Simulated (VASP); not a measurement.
# From one sheet to two: 1T-MgI2 monolayer, part 8 of 9

Aim: relax 1T-MgI2 monolayer, place its levels against the vacuum, then find how two sheets stack and bind.

VASP 6.6.1, plane waves and PAW; the level of theory is named at each step.

So far. Step 12 (A rigid stacking): Energy at zero smearing: -112.49549 eV.

## (13) Relaxing the bilayer

Level of this step: r2SCAN with rVV10; plane waves and PAW (Mg, I) (VASP).

The lowest stacking relaxes at the monolayer's lattice.

File INCAR:

```
SYSTEM = MgI2
PREC = Normal
ENCUT = 350
EDIFF = 1E-07
NELM = 120
ISMEAR = 0
SIGMA = 0.03
LREAL = .FALSE.
ALGO = Normal
METAGGA = R2SCAN
LUSE_VDW = .TRUE.
IVDW_NL = 2
BPARAM = 11.95
CPARAM = 0.0093
LASPH = .TRUE.
NBANDS = 22
LORBIT = 11
LWAVE = .FALSE.
LCHARG = .FALSE.
KPAR = 4
IBRION = 2
NSW = 70
ISIF = 2
EDIFFG = -0.004
POTIM = 0.8
MAXMIX = 40
IDIPOL = 3
LDIPOL = .TRUE.
DIPOL = 0.5 0.5 0.5
```

File POSCAR:

```
MgI2
1.0
    4.1565879362      0.0000000000      0.0000000000
   -2.0782939681      3.5997107458      0.0000000000
    0.0000000000      0.0000000000     26.7751865576
Mg I
2 4
Direct
    0.0000000000      0.0000000000      0.3797843400
    0.0000000000      0.0000000000      0.6202156600
    0.3333333300      0.6666666700      0.3174581100
    0.6666666700      0.3333333300      0.4421105800
    0.3333333300      0.6666666700      0.5578894200
    0.6666666700      0.3333333300      0.6825418900
```

File KPOINTS:

```
Automatic mesh
0
Gamma
9 9 1
0 0 0
```

PAW data sets: Mg and I (PBE family, release 64).

Started as:

```console
$ mpirun -np 4 vasp_std
```

Output:

```text
[... set-up lines as in an earlier step ...]
 entering main loop
       N       E                     dE             d eps       ncg     rms          rms(c)
Total rVV10 correction in eV:      1.1837583    48.5328800
Total rVV10 correction in eV:      1.1837583    48.5328800
Total rVV10 correction in eV:      1.1837583    48.5328800
Total rVV10 correction in eV:      1.1837583    48.5328800
[... 5 cycles as in an earlier step ...]
Total rVV10 correction in eV:      1.2007577    48.5330125
Total rVV10 correction in eV:      1.2007577    48.5330125
Total rVV10 correction in eV:      1.2007577    48.5330125
Total rVV10 correction in eV:      1.2007577    48.5330125
[... 1 cycle as in an earlier step ...]
Total rVV10 correction in eV:      1.2339442    48.5328611
Total rVV10 correction in eV:      1.2339442    48.5328611
Total rVV10 correction in eV:      1.2339442    48.5328611
Total rVV10 correction in eV:      1.2339442    48.5328611
[... 1 cycle as in an earlier step ...]
Total rVV10 correction in eV:      1.2272675    48.5328624
Total rVV10 correction in eV:      1.2272675    48.5328624
Total rVV10 correction in eV:      1.2272675    48.5328624
Total rVV10 correction in eV:      1.2272675    48.5328624
[... 1 cycle as in an earlier step ...]
Total rVV10 correction in eV:      1.2286150    48.5328618
Total rVV10 correction in eV:      1.2286150    48.5328618
Total rVV10 correction in eV:      1.2286150    48.5328618
Total rVV10 correction in eV:      1.2286150    48.5328618
[... 1 cycle as in an earlier step ...]
Total rVV10 correction in eV:      1.2303945    48.5328618
Total rVV10 correction in eV:      1.2303945    48.5328618
Total rVV10 correction in eV:      1.2303945    48.5328618
Total rVV10 correction in eV:      1.2303945    48.5328618
[... 1 cycle as in an earlier step ...]
Total rVV10 correction in eV:      1.2308071    48.5328623
Total rVV10 correction in eV:      1.2308071    48.5328623
Total rVV10 correction in eV:      1.2308071    48.5328623
Total rVV10 correction in eV:      1.2308071    48.5328623
DAV:  11    -0.112499339133E+03   -0.62807E-04   -0.98932E-05   668   0.531E-02    0.742E-02
Total rVV10 correction in eV:      1.2312561    48.5328631
Total rVV10 correction in eV:      1.2312561    48.5328631
Total rVV10 correction in eV:      1.2312561    48.5328631
Total rVV10 correction in eV:      1.2312561    48.5328631
DAV:  12    -0.112499394018E+03   -0.54884E-04   -0.28004E-05   660   0.373E-02    0.110E-02
Total rVV10 correction in eV:      1.2313012    48.5328636
Total rVV10 correction in eV:      1.2313012    48.5328636
Total rVV10 correction in eV:      1.2313012    48.5328636
Total rVV10 correction in eV:      1.2313012    48.5328636
DAV:  13    -0.112499416170E+03   -0.22152E-04   -0.24359E-06   660   0.917E-03    0.354E-03
Total rVV10 correction in eV:      1.2313381    48.5328647
Total rVV10 correction in eV:      1.2313381    48.5328647
Total rVV10 correction in eV:      1.2313381    48.5328647
Total rVV10 correction in eV:      1.2313381    48.5328647
DAV:  14    -0.112499461496E+03   -0.45326E-04   -0.26235E-06   630   0.972E-03    0.269E-03
Total rVV10 correction in eV:      1.2313625    48.5328655
Total rVV10 correction in eV:      1.2313625    48.5328655
Total rVV10 correction in eV:      1.2313625    48.5328655
Total rVV10 correction in eV:      1.2313625    48.5328655
DAV:  15    -0.112499484111E+03   -0.22615E-04   -0.80040E-07   634   0.611E-03    0.241E-03
Total rVV10 correction in eV:      1.2313795    48.5328705
Total rVV10 correction in eV:      1.2313795    48.5328705
Total rVV10 correction in eV:      1.2313795    48.5328705
Total rVV10 correction in eV:      1.2313795    48.5328705
DAV:  16    -0.112499532983E+03   -0.48872E-04   -0.63990E-06   630   0.116E-02    0.328E-03
Total rVV10 correction in eV:      1.2313757    48.5328710
Total rVV10 correction in eV:      1.2313757    48.5328710
Total rVV10 correction in eV:      1.2313757    48.5328710
Total rVV10 correction in eV:      1.2313757    48.5328710
DAV:  17    -0.112499534468E+03   -0.14843E-05   -0.23483E-07   544   0.312E-03    0.237E-03
Total rVV10 correction in eV:      1.2313764    48.5328711
Total rVV10 correction in eV:      1.2313764    48.5328711
Total rVV10 correction in eV:      1.2313764    48.5328711
Total rVV10 correction in eV:      1.2313764    48.5328711
DAV:  18    -0.112499534575E+03   -0.10786E-06   -0.14697E-08   468   0.961E-04    0.195E-03
Total rVV10 correction in eV:      1.2313729    48.5328720
Total rVV10 correction in eV:      1.2313729    48.5328720
Total rVV10 correction in eV:      1.2313729    48.5328720
Total rVV10 correction in eV:      1.2313729    48.5328720
DAV:  19    -0.112499536510E+03   -0.19347E-05   -0.47996E-08   422   0.179E-03    0.815E-04
Total rVV10 correction in eV:      1.2313577    48.5328765
Total rVV10 correction in eV:      1.2313577    48.5328765
Total rVV10 correction in eV:      1.2313577    48.5328765
Total rVV10 correction in eV:      1.2313577    48.5328765
DAV:  20    -0.112499538326E+03   -0.18161E-05   -0.20714E-07   530   0.305E-03    0.202E-03
Total rVV10 correction in eV:      1.2313576    48.5328765
Total rVV10 correction in eV:      1.2313576    48.5328765
Total rVV10 correction in eV:      1.2313576    48.5328765
Total rVV10 correction in eV:      1.2313576    48.5328765
DAV:  21    -0.112499538347E+03   -0.21035E-07   -0.16375E-08   420   0.125E-03
Total rVV10 correction in eV:      1.2313529    48.5328812
Total rVV10 correction in eV:      1.2313529    48.5328812
Total rVV10 correction in eV:      1.2313529    48.5328812
Total rVV10 correction in eV:      1.2313529    48.5328812
Total rVV10 correction in eV:      1.2313566    48.5328769
Total rVV10 correction in eV:      1.2313566    48.5328769
Total rVV10 correction in eV:      1.2313566    48.5328769
Total rVV10 correction in eV:      1.2313566    48.5328769
   1 F= -.11249954E+03 E0= -.11249954E+03  d E =-.112500E+03
 curvature:   0.00 expect dE= 0.000E+00 dE for cont linesearch  0.000E+00
 trial: gam= 0.00000 g(F)=  0.118E-01 g(S)=  0.000E+00 ort = 0.000E+00 (trialstep = 0.100E+01)
 search vector abs. value=  0.118E-01
 bond charge predicted
       N       E                     dE             d eps       ncg     rms          rms(c)
Total rVV10 correction in eV:      1.2331134    48.5328788
Total rVV10 correction in eV:      1.2331134    48.5328788
Total rVV10 correction in eV:      1.2331134    48.5328788
Total rVV10 correction in eV:      1.2331134    48.5328788
DAV:   1    -0.112504673906E+03   -0.51356E-02   -0.71352E-01   528   0.381E+00    0.336E-01
Total rVV10 correction in eV:      1.2325618    48.5392492
Total rVV10 correction in eV:      1.2325618    48.5392492
[...]
Total rVV10 correction in eV:      1.2328123    48.5330466
Total rVV10 correction in eV:      1.2328123    48.5330466
DAV:  11    -0.112508875740E+03   -0.72280E-04   -0.68068E-06   618   0.162E-02    0.136E-02
Total rVV10 correction in eV:      1.2328149    48.5329445
Total rVV10 correction in eV:      1.2328149    48.5329445
Total rVV10 correction in eV:      1.2328149    48.5329445
Total rVV10 correction in eV:      1.2328149    48.5329445
DAV:  12    -0.112508910977E+03   -0.35237E-04   -0.25150E-06   630   0.939E-03    0.264E-03
Total rVV10 correction in eV:      1.2328162    48.5329098
Total rVV10 correction in eV:      1.2328162    48.5329098
Total rVV10 correction in eV:      1.2328162    48.5329098
Total rVV10 correction in eV:      1.2328162    48.5329098
DAV:  13    -0.112508921775E+03   -0.10798E-04   -0.79614E-07   600   0.587E-03    0.386E-03
Total rVV10 correction in eV:      1.2328198    48.5328951
Total rVV10 correction in eV:      1.2328198    48.5328951
Total rVV10 correction in eV:      1.2328198    48.5328951
Total rVV10 correction in eV:      1.2328198    48.5328951
DAV:  14    -0.112508925463E+03   -0.36880E-05   -0.24089E-07   550   0.343E-03    0.103E-03
Total rVV10 correction in eV:      1.2328196    48.5328844
Total rVV10 correction in eV:      1.2328196    48.5328844
Total rVV10 correction in eV:      1.2328196    48.5328844
Total rVV10 correction in eV:      1.2328196    48.5328844
DAV:  15    -0.112508927037E+03   -0.15738E-05   -0.10806E-07   496   0.237E-03    0.444E-04
Total rVV10 correction in eV:      1.2328187    48.5328797
Total rVV10 correction in eV:      1.2328187    48.5328797
Total rVV10 correction in eV:      1.2328187    48.5328797
Total rVV10 correction in eV:      1.2328187    48.5328797
DAV:  16    -0.112508927535E+03   -0.49843E-06   -0.47282E-08   428   0.181E-03    0.319E-04
Total rVV10 correction in eV:      1.2328186    48.5328786
Total rVV10 correction in eV:      1.2328186    48.5328786
Total rVV10 correction in eV:      1.2328186    48.5328786
Total rVV10 correction in eV:      1.2328186    48.5328786
DAV:  17    -0.112508927506E+03    0.28549E-07   -0.15478E-08   432   0.102E-03
Total rVV10 correction in eV:      1.2328186    48.5328783
Total rVV10 correction in eV:      1.2328186    48.5328783
Total rVV10 correction in eV:      1.2328186    48.5328783
Total rVV10 correction in eV:      1.2328186    48.5328783
Total rVV10 correction in eV:      1.2328186    48.5328784
Total rVV10 correction in eV:      1.2328186    48.5328784
Total rVV10 correction in eV:      1.2328186    48.5328784
Total rVV10 correction in eV:      1.2328186    48.5328784
   2 F= -.11250893E+03 E0= -.11250893E+03  d E =-.938916E-02
[... from here on, the cycles between the ionic steps are left out ...]
   3 F= -.11251380E+03 E0= -.11251380E+03  d E =-.142620E-01
   4 F= -.11251869E+03 E0= -.11251869E+03  d E =-.488825E-02
   5 F= -.11252428E+03 E0= -.11252428E+03  d E =-.104838E-01
   6 F= -.11252846E+03 E0= -.11252846E+03  d E =-.417732E-02
   7 F= -.11253844E+03 E0= -.11253844E+03  d E =-.141563E-01
   8 F= -.11254678E+03 E0= -.11254678E+03  d E =-.224920E-01
   9 F= -.11254975E+03 E0= -.11254975E+03  d E =-.297000E-02
  10 F= -.11255406E+03 E0= -.11255406E+03  d E =-.728298E-02
  11 F= -.11255435E+03 E0= -.11255435E+03  d E =-.757489E-02
  12 F= -.11255626E+03 E0= -.11255626E+03  d E =-.190763E-02
  13 F= -.11255697E+03 E0= -.11255697E+03  d E =-.261415E-02
  14 F= -.11255700E+03 E0= -.11255700E+03  d E =-.264622E-02
 curvature:  -4.31 expect dE=-0.118E-03 dE for cont linesearch -0.335E-08
 trial: gam=-0.03453 g(F)=  0.275E-04 g(S)=  0.000E+00 ort = 0.234E-05 (trialstep = 0.147E+01)
 search vector abs. value=  0.357E-04
 bond charge predicted
       N       E                     dE             d eps       ncg     rms          rms(c)
Total rVV10 correction in eV:      1.2608975    48.5328694
Total rVV10 correction in eV:      1.2608975    48.5328694
Total rVV10 correction in eV:      1.2608975    48.5328694
Total rVV10 correction in eV:      1.2608975    48.5328694
DAV:   1    -0.112557020464E+03   -0.23279E-04   -0.32355E-04   528   0.101E-01    0.183E-02
Total rVV10 correction in eV:      1.2608820    48.5329233
Total rVV10 correction in eV:      1.2608820    48.5329233
Total rVV10 correction in eV:      1.2608820    48.5329233
Total rVV10 correction in eV:      1.2608820    48.5329233
DAV:   2    -0.112556958954E+03    0.61511E-04   -0.40422E-05   724   0.647E-02    0.271E-02
Total rVV10 correction in eV:      1.2608650    48.5329313
Total rVV10 correction in eV:      1.2608650    48.5329313
Total rVV10 correction in eV:      1.2608650    48.5329313
Total rVV10 correction in eV:      1.2608650    48.5329313
DAV:   3    -0.112556950683E+03    0.82703E-05   -0.37389E-05   630   0.317E-02    0.992E-03
Total rVV10 correction in eV:      1.2608819    48.5329246
Total rVV10 correction in eV:      1.2608819    48.5329246
Total rVV10 correction in eV:      1.2608819    48.5329246
Total rVV10 correction in eV:      1.2608819    48.5329246
DAV:   4    -0.112556964046E+03   -0.13362E-04   -0.64976E-06   534   0.213E-02    0.538E-03
Total rVV10 correction in eV:      1.2609040    48.5329036
Total rVV10 correction in eV:      1.2609040    48.5329036
Total rVV10 correction in eV:      1.2609040    48.5329036
Total rVV10 correction in eV:      1.2609040    48.5329036
DAV:   5    -0.112556980728E+03   -0.16683E-04   -0.41526E-06   606   0.136E-02    0.244E-03
Total rVV10 correction in eV:      1.2609098    48.5329075
Total rVV10 correction in eV:      1.2609098    48.5329075
Total rVV10 correction in eV:      1.2609098    48.5329075
Total rVV10 correction in eV:      1.2609098    48.5329075
DAV:   6    -0.112556995270E+03   -0.14542E-04   -0.12948E-06   630   0.852E-03    0.388E-03
Total rVV10 correction in eV:      1.2609131    48.5328740
Total rVV10 correction in eV:      1.2609131    48.5328740
Total rVV10 correction in eV:      1.2609131    48.5328740
Total rVV10 correction in eV:      1.2609131    48.5328740
DAV:   7    -0.112557011482E+03   -0.16212E-04   -0.11768E-06   610   0.608E-03    0.599E-04
Total rVV10 correction in eV:      1.2609136    48.5328681
Total rVV10 correction in eV:      1.2609136    48.5328681
Total rVV10 correction in eV:      1.2609136    48.5328681
Total rVV10 correction in eV:      1.2609136    48.5328681
DAV:   8    -0.112557013679E+03   -0.21974E-05   -0.20069E-07   542   0.347E-03    0.562E-04
Total rVV10 correction in eV:      1.2609124    48.5328685
Total rVV10 correction in eV:      1.2609124    48.5328685
Total rVV10 correction in eV:      1.2609124    48.5328685
Total rVV10 correction in eV:      1.2609124    48.5328685
DAV:   9    -0.112557014120E+03   -0.44093E-06   -0.45819E-08   428   0.190E-03    0.485E-04
Total rVV10 correction in eV:      1.2609122    48.5328690
Total rVV10 correction in eV:      1.2609122    48.5328690
Total rVV10 correction in eV:      1.2609122    48.5328690
Total rVV10 correction in eV:      1.2609122    48.5328690
DAV:  10    -0.112557014225E+03   -0.10446E-06   -0.30608E-08   426   0.150E-03    0.858E-05
Total rVV10 correction in eV:      1.2609124    48.5328690
Total rVV10 correction in eV:      1.2609124    48.5328690
Total rVV10 correction in eV:      1.2609124    48.5328690
Total rVV10 correction in eV:      1.2609124    48.5328690
DAV:  11    -0.112557014288E+03   -0.63592E-07   -0.89882E-09   402   0.811E-04
Total rVV10 correction in eV:      1.2609123    48.5328692
Total rVV10 correction in eV:      1.2609123    48.5328692
Total rVV10 correction in eV:      1.2609123    48.5328692
Total rVV10 correction in eV:      1.2609123    48.5328692
Total rVV10 correction in eV:      1.2609122    48.5328691
Total rVV10 correction in eV:      1.2609122    48.5328691
Total rVV10 correction in eV:      1.2609122    48.5328691
Total rVV10 correction in eV:      1.2609122    48.5328691
  15 F= -.11255701E+03 E0= -.11255701E+03  d E =-.170364E-04
 trial-energy change:   -0.000017  1 .order   -0.000017   -0.000040    0.000006
 step:   1.2864(harm=  1.2864)  dis= 0.00149  next Energy=  -112.557015 (dE=-0.176E-04)
 reached required accuracy - stopping structural energy minimisation
```

Elapsed: 27 min, on 4 MPI ranks of AMD EPYC 7R43, shared host; peak memory 1.8 GiB.

Parts of OUTCAR (step 13):

```text
   NELECT =      32.0000    total number of electrons

 E-fermi :  -2.1411

 k-point     1 :       0.0000    0.0000    0.0000
  band No.  band energies     occupation
    ...
     12      -2.5786      2.00000
     13      -2.3388      2.00000
     14      -2.3388      2.00000
     15      -2.2916      2.00000
     16      -2.2916      2.00000
     17       2.4041      0.00000
     18       2.8748      0.00000
     19       3.2380      0.00000
     20       3.2923      0.00000
     21       4.3296      0.00000
    ...

  Total       -0.0625875     -0.0625875     -0.0378092      0.0000000      0.0000000      0.0000000
  in kB       -0.2503001     -0.2503001     -0.1512067      0.0000000      0.0000000      0.0000000
  external PRESSURE =      -0.2172690 kB  Pullay stress =       0.0000000 kB

 POSITION                                       TOTAL-FORCE (eV/Angst)
 -----------------------------------------------------------------------------------
      0.00000      0.00000      9.93268         0.000000      0.000000     -0.001234
      0.00000      0.00000     16.84250        -0.000000      0.000000      0.001234
     -0.00000      2.39981      8.26452         0.000000     -0.000000      0.003117
      2.07829      1.19990     11.60114        -0.000000      0.000000     -0.000351
     -0.00000      2.39981     15.17404        -0.000000     -0.000000      0.000351
      2.07829      1.19990     18.51066        -0.000000     -0.000000     -0.003117
 -----------------------------------------------------------------------------------
    total drift:                                0.000000      0.000000      0.000000

  FREE ENERGIE OF THE ION-ELECTRON SYSTEM (eV)
  ---------------------------------------------------
  free  energy   TOTEN  =      -112.5570142882 eV

  energy  without entropy=     -112.5570142882  energy(sigma->0) =     -112.55701429

 vacuum level on the upper side and lower side of the slab         4.483         4.483

[... 10 parts as in an earlier step ...]

[... 9 further parts left out ...]
```

The steps of the relaxation:

```
step  energy less that of the first step (eV)  largest force (eV/Å)
   1                                   0.0000                0.2753
   2                                  -0.0094                0.1535
   3                                  -0.0143                0.1532
   4                                  -0.0192                0.0989
   5                                  -0.0247                0.1767
   6                                  -0.0289                0.1474
   7                                  -0.0389                0.0705
   8                                  -0.0472                0.1521
   9                                  -0.0502                0.1085
  10                                  -0.0545                0.0834
  11                                  -0.0548                0.1021
  12                                  -0.0567                0.0558
  13                                  -0.0574                0.0152
  14                                  -0.0575                0.0115
  15                                  -0.0575                0.0031
```

The atoms that moved most (Å):

```
atom     dx     dy      dz  length
  I4  0.000  0.000  -0.236   0.236
  I5  0.000  0.000   0.236   0.236
 Mg1  0.000  0.000  -0.236   0.236
 Mg2  0.000  0.000   0.236   0.236
  I3  0.000  0.000  -0.235   0.235
  I6  0.000  0.000   0.235   0.235
```

Final coordinates:

```xyz
6
Lattice="4.1566 0.0000 0.0000 -2.0783 3.5997 0.0000 0.0000 0.0000 26.7752" Properties=species:S:1:pos:R:3
Mg    0.0000    0.0000    9.9327
Mg    0.0000    0.0000   16.8425
I     0.0000    2.3998    8.2645
I     2.0783    1.1999   11.6011
I     0.0000    2.3998   15.1740
I     2.0783    1.1999   18.5107
```

Numbers from this step:

```yaml
electronic_steps: 183
free_energy_toten: -112.5570 eV
fermi_energy: -2.141 eV
dipole_moment: 0, 0, 0 e·Å
gap_on_the_k_mesh: 4.232 eV
least_direct_gap_on_the_k_mesh: 4.649 eV
```

The run ended after 15 ionic steps, 0.057 eV below its first step, once the forces on the free atoms met EDIFFG = -0.004.

(Part 8 of 9 ends here.)

[Lines on the potential files, build, host, timing and source positions are cut from VASP's logs without a mark.]

[Logs are printed without paths, hosts, clocks, repeated set-up lines and the standing remarks that a program may print on its own settings, such as how far it seeks lower states.]

[Hosts, paths, dates, database ids (printed as entryN), source tags and the programs' standing remarks are cut or masked in the printed files.]

[Runs that stopped without an error message from VASP are left out.]

[In band tables of VASP the shares of atoms and orbitals are scaled to a sum of 1 inside the atoms' spheres.]
